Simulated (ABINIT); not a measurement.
# HgO (Pm-3m) in ABINIT: equation of state

How stiff is HgO in PBE, and what volume does it want? The cell is scaled to several volumes.

Everything below comes from runs of ABINIT 10.8.3 (patched build). Logs are shortened: lines on timing, memory, paths and dates and some standing lists are left out, and cuts for length are marked. The log counts tension as positive stress, the text compression.

**1. The crystal as given**

The structure is cubic, space group Pm-3m (No. 221). Conventional cell: a = 3.381 Å, b = 3.381 Å, c = 3.381 Å, α = 90.00°, β = 90.00°, γ = 90.00°. Hg (site symmetry m-3m) is surrounded by 8 O at 2.93 Å. O (site symmetry m-3m) is surrounded by 8 Hg at 2.93 Å.

The cell was built by a generator and needn't be a form met in nature.

**2. Equation of state, PBE**

File run.abi:

```
# Datasets: one volume each
ndtset 7
getwfk -1
scalecart1 3*0.9795861087
scalecart2 3*0.9864848297
scalecart3 3*0.9932883884
scalecart4 3*1.0000000000
scalecart5 3*1.0066227096
scalecart6 3*1.0131594038
scalecart7 3*1.0196128224

# Pseudopotentials
pp_dirpath "./"
pseudos "Hg.GGA_PBE-JTH.xml, O.GGA_PBE-JTH.xml"

# Structure
acell 6.3899017953 6.3899017953 6.3899017953
rprim
     1.0000000000     0.0000000000     0.0000000000
     0.0000000000     1.0000000000     0.0000000000
     0.0000000000     0.0000000000     1.0000000000
ntypat 2
znucl 80 8
natom 2
typat 1 2
xred
     0.5000000000     0.5000000000     0.5000000000
     0.0000000000     0.0000000000     0.0000000000

# Plane-wave basis
ecut 23.0
pawecutdg 45.0
pawxcdev 0

# k points
kptopt 1
ngkpt 8 8 8
nshiftk 1
shiftk 0.0 0.0 0.0

# Exchange and correlation
ixc 11

# Bands and occupations
nband 13
occopt 3
tsmear 0.05 eV

# SCF cycle
nstep 100
tolvrs 1.0e-9

# Output
iomode 3
prtwf 1
prtden 0
prteig 0
prtebands 0
enunit 2
```

Potentials or basis: JTH PAW PBE v2.0.

Command:

```bash
$ abinit run.abi > log 2>&1
```

run.abo:

```text
.Version 10.8.3 of ABINIT
 DATASET    1 : space group Pm -3 m (#221); Bravais cP (primitive cubic)
================================================================================
 Values of the parameters that define the memory need for DATASET  1.
     intxc =       0    ionmov =       0      iscf =      17    lmnmax =      18
     lnmax =       6     mgfft =      30  mpssoang =       3    mqgrid =    3001
     natom =       2  nloc_mem =       2    nspden =       1   nspinor =       1
    nsppol =       1      nsym =      48    n1xccc =       1    ntypat =       2
    occopt =       3   xclevel =       2
       mpw =        1320          nfft =       27000          nkpt =          35
 PAW method is used; the additional fine FFT grid is defined by:
   mgfftf=        40    nfftf =     64000
================================================================================
================================================================================
[... 71 lines left out ...]
 DATASET    7 : space group Pm -3 m (#221); Bravais cP (primitive cubic)
================================================================================
 Values of the parameters that define the memory need for DATASET  7.
     intxc =       0    ionmov =       0      iscf =      17    lmnmax =      18
     lnmax =       6     mgfft =      30  mpssoang =       3    mqgrid =    3001
     natom =       2  nloc_mem =       2    nspden =       1   nspinor =       1
    nsppol =       1      nsym =      48    n1xccc =       1    ntypat =       2
    occopt =       3   xclevel =       2
       mpw =        1472          nfft =       27000          nkpt =          35
 PAW method is used; the additional fine FFT grid is defined by:
   mgfftf=        40    nfftf =     64000
================================================================================
================================================================================

--------------------------------------------------------------------------------
------------- Echo of variables that govern the present computation ------------
--------------------------------------------------------------------------------
 -outvars: echo values of preprocessed input variables --------
            acell      6.3899017953E+00  6.3899017953E+00  6.3899017953E+00 Bohr
              amu      2.00590000E+02  1.59994000E+01
             ecut      2.30000000E+01 Hartree
           enunit           2
           getwfk          -1
              ixc          11
           jdtset        1    2    3    4    5    6    7
         kptrlatt        8    0    0      0    8    0      0    0    8
          kptrlen1     5.00756723E+01
          kptrlen2     5.04283295E+01
          kptrlen3     5.07761221E+01
          kptrlen4     5.11192144E+01
          kptrlen5     5.14577621E+01
          kptrlen6     5.17919127E+01
          kptrlen7     5.21218064E+01
            natom           2
            nband          13
           ndtset           7
            ngfft          30      30      30
          ngfftdg          40      40      40
             nkpt          35
            nstep         100
             nsym          48
           ntypat           2
           occopt           3
        pawecutdg      4.50000000E+01 Hartree
         pawxcdev           0
           prtden           0
        prtebands           0
           prteig           0
            rprim1     9.7958610870E-01  0.0000000000E+00  0.0000000000E+00
                       0.0000000000E+00  9.7958610870E-01  0.0000000000E+00
                       0.0000000000E+00  0.0000000000E+00  9.7958610870E-01
            rprim2     9.8648482970E-01  0.0000000000E+00  0.0000000000E+00
                       0.0000000000E+00  9.8648482970E-01  0.0000000000E+00
                       0.0000000000E+00  0.0000000000E+00  9.8648482970E-01
            rprim3     9.9328838840E-01  0.0000000000E+00  0.0000000000E+00
                       0.0000000000E+00  9.9328838840E-01  0.0000000000E+00
                       0.0000000000E+00  0.0000000000E+00  9.9328838840E-01
            rprim4     1.0000000000E+00  0.0000000000E+00  0.0000000000E+00
                       0.0000000000E+00  1.0000000000E+00  0.0000000000E+00
                       0.0000000000E+00  0.0000000000E+00  1.0000000000E+00
            rprim5     1.0066227096E+00  0.0000000000E+00  0.0000000000E+00
                       0.0000000000E+00  1.0066227096E+00  0.0000000000E+00
                       0.0000000000E+00  0.0000000000E+00  1.0066227096E+00
[... 19 lines left out ...]
           xangst5     1.7018921872E+00  1.7018921872E+00  1.7018921872E+00
                       0.0000000000E+00  0.0000000000E+00  0.0000000000E+00
           xangst6     1.7129437447E+00  1.7129437447E+00  1.7129437447E+00
                       0.0000000000E+00  0.0000000000E+00  0.0000000000E+00
           xangst7     1.7238545086E+00  1.7238545086E+00  1.7238545086E+00
                       0.0000000000E+00  0.0000000000E+00  0.0000000000E+00
            xcart1     3.1297295173E+00  3.1297295173E+00  3.1297295173E+00
                       0.0000000000E+00  0.0000000000E+00  0.0000000000E+00
            xcart2     3.1517705922E+00  3.1517705922E+00  3.1517705922E+00
                       0.0000000000E+00  0.0000000000E+00  0.0000000000E+00
            xcart3     3.1735076281E+00  3.1735076281E+00  3.1735076281E+00
                       0.0000000000E+00  0.0000000000E+00  0.0000000000E+00
            xcart4     3.1949508976E+00  3.1949508976E+00  3.1949508976E+00
                       0.0000000000E+00  0.0000000000E+00  0.0000000000E+00
            xcart5     3.2161101296E+00  3.2161101296E+00  3.2161101296E+00
                       0.0000000000E+00  0.0000000000E+00  0.0000000000E+00
            xcart6     3.2369945466E+00  3.2369945466E+00  3.2369945466E+00
                       0.0000000000E+00  0.0000000000E+00  0.0000000000E+00
            xcart7     3.2576129022E+00  3.2576129022E+00  3.2576129022E+00
                       0.0000000000E+00  0.0000000000E+00  0.0000000000E+00
             xred      5.0000000000E-01  5.0000000000E-01  5.0000000000E-01
                       0.0000000000E+00  0.0000000000E+00  0.0000000000E+00
            znucl       80.00000    8.00000

================================================================================

 chkinp: Checking input parameters for consistency, jdtset=   1.

 chkinp: Checking input parameters for consistency, jdtset=   2.
[... 35 lines left out ...]
 getcut: wavevector=  0.0000  0.0000  0.0000  ngfft=  30  30  30
         ecut(hartree)=     23.000   => boxcut(ratio)=   2.22001

 getcut : COMMENT -
  Note that boxcut > 2.2 ; recall that boxcut=Gcut(box)/Gcut(sphere) = 2
  is sufficient for exact treatment of convolution.
  Such a large boxcut is a waste : you could raise ecut
  e.g. ecut=   28.338618 Hartrees makes boxcut=2

 Fine grid specifications (used for densities):

 getcut: wavevector=  0.0000  0.0000  0.0000  ngfft=  40  40  40
         ecut(hartree)=     45.000   => boxcut(ratio)=   2.11618

--- Pseudopotential description ------------------------------------------------
- pspini: atom type   1  psp file is ./Hg.GGA_PBE-JTH.xml
 Pseudopotential format is: paw10
 basis_size (lnmax)=  6 (lmn_size= 18), orbitals=   0   0   1   1   2   2
 Spheres core radius: rc_sph= 2.40020299
 Shapefunction is SIN type: shapef(r)=[sin(pi*r/rshp)/(pi*r/rshp)]**2
 Radius for shape functions =  2.25617906
 Compensation charge density is not taken into account in XC energy/potential

- pspini: atom type   2  psp file is ./O.GGA_PBE-JTH.xml
 Pseudopotential format is: paw10
 basis_size (lnmax)=  4 (lmn_size=  8), orbitals=   0   0   1   1
 Spheres core radius: rc_sph= 1.41465230
 Shapefunction is SIN type: shapef(r)=[sin(pi*r/rshp)/(pi*r/rshp)]**2
 Radius for shape functions =  1.20231231
 Compensation charge density is not taken into account in XC energy/potential

   8.52561256E+02                                ecore*ucvol(ha*bohr**3)
--------------------------------------------------------------------------------

================================================================================

--- !BeginCycle
iteration_state: {dtset: 1, }
solver: {iscf: 17, nstep: 100, nline: 4, wfoptalg: 10, }
tolerances: {tolvrs: 1.00E-09, }
...
[... 181 lines left out ...]
 getcut: wavevector=  0.0000  0.0000  0.0000  ngfft=  30  30  30
         ecut(hartree)=     23.000   => boxcut(ratio)=   2.20449

 getcut : COMMENT -
  Note that boxcut > 2.2 ; recall that boxcut=Gcut(box)/Gcut(sphere) = 2
  is sufficient for exact treatment of convolution.
  Such a large boxcut is a waste : you could raise ecut
  e.g. ecut=   27.943647 Hartrees makes boxcut=2

 Fine grid specifications (used for densities):

 getcut: wavevector=  0.0000  0.0000  0.0000  ngfft=  40  40  40
         ecut(hartree)=     45.000   => boxcut(ratio)=   2.10138
--------------------------------------------------------------------------------
[... 1117 lines left out ...]
-Cartesian components of stress tensor (GPa)         [Pressure= -1.5970E+01 GPa]
- sigma(1 1)=  1.59704987E+01  sigma(3 2)=  0.00000000E+00
- sigma(2 2)=  1.59704987E+01  sigma(3 1)=  0.00000000E+00
- sigma(3 3)=  1.59704987E+01  sigma(2 1)=  0.00000000E+00

== END DATASET(S) ==============================================================
================================================================================

 -outvars: echo values of variables after computation  --------
            acell      6.3899017953E+00  6.3899017953E+00  6.3899017953E+00 Bohr
           etotal1    -5.8256934143E+01
           etotal2    -5.8254144333E+01
           etotal3    -5.8251319312E+01
           etotal4    -5.8248476686E+01
           etotal5    -5.8245627984E+01
           etotal6    -5.8242785176E+01
           etotal7    -5.8239960268E+01
            fcart1    -0.0000000000E+00 -0.0000000000E+00 -0.0000000000E+00
                      -0.0000000000E+00 -0.0000000000E+00 -0.0000000000E+00
            fcart2    -0.0000000000E+00 -0.0000000000E+00 -0.0000000000E+00
                      -0.0000000000E+00 -0.0000000000E+00 -0.0000000000E+00
            fcart3    -0.0000000000E+00 -0.0000000000E+00 -0.0000000000E+00
                      -0.0000000000E+00 -0.0000000000E+00 -0.0000000000E+00
            fcart4    -0.0000000000E+00 -0.0000000000E+00 -0.0000000000E+00
                      -0.0000000000E+00 -0.0000000000E+00 -0.0000000000E+00
            fcart5    -0.0000000000E+00 -0.0000000000E+00 -0.0000000000E+00
                      -0.0000000000E+00 -0.0000000000E+00 -0.0000000000E+00
[... 38 lines left out ...]
                       0.0000000000E+00  0.0000000000E+00  0.0000000000E+00
           xangst1     1.6561815357E+00  1.6561815357E+00  1.6561815357E+00
                       0.0000000000E+00  0.0000000000E+00  0.0000000000E+00
           xangst2     1.6678451702E+00  1.6678451702E+00  1.6678451702E+00
                       0.0000000000E+00  0.0000000000E+00  0.0000000000E+00
           xangst3     1.6793479143E+00  1.6793479143E+00  1.6793479143E+00
                       0.0000000000E+00  0.0000000000E+00  0.0000000000E+00
           xangst4     1.6906952038E+00  1.6906952038E+00  1.6906952038E+00
                       0.0000000000E+00  0.0000000000E+00  0.0000000000E+00
           xangst5     1.7018921872E+00  1.7018921872E+00  1.7018921872E+00
                       0.0000000000E+00  0.0000000000E+00  0.0000000000E+00
           xangst6     1.7129437447E+00  1.7129437447E+00  1.7129437447E+00
                       0.0000000000E+00  0.0000000000E+00  0.0000000000E+00
           xangst7     1.7238545086E+00  1.7238545086E+00  1.7238545086E+00
                       0.0000000000E+00  0.0000000000E+00  0.0000000000E+00
             xred      5.0000000000E-01  5.0000000000E-01  5.0000000000E-01
                       0.0000000000E+00  0.0000000000E+00  0.0000000000E+00
 Calculation completed.
```

Run time: 2.4 min. Hardware: 1 thread of Arm Neoverse V1, shared host; peak memory 0.15 GiB.

Results:

| Quantity | Value |
| --- | --- |
| Equilibrium volume | outside the volumes run |

Energy against volume, from the lowest point:
```
volume (Å³/atom)  energy (meV/atom)
          18.171               0.00
          18.558              37.96
          18.944              76.39
          19.331             115.07
          19.718             153.83
          20.104             192.51
          20.491             230.94
```

The run has no spin-orbit coupling, so splittings on Hg are missing.
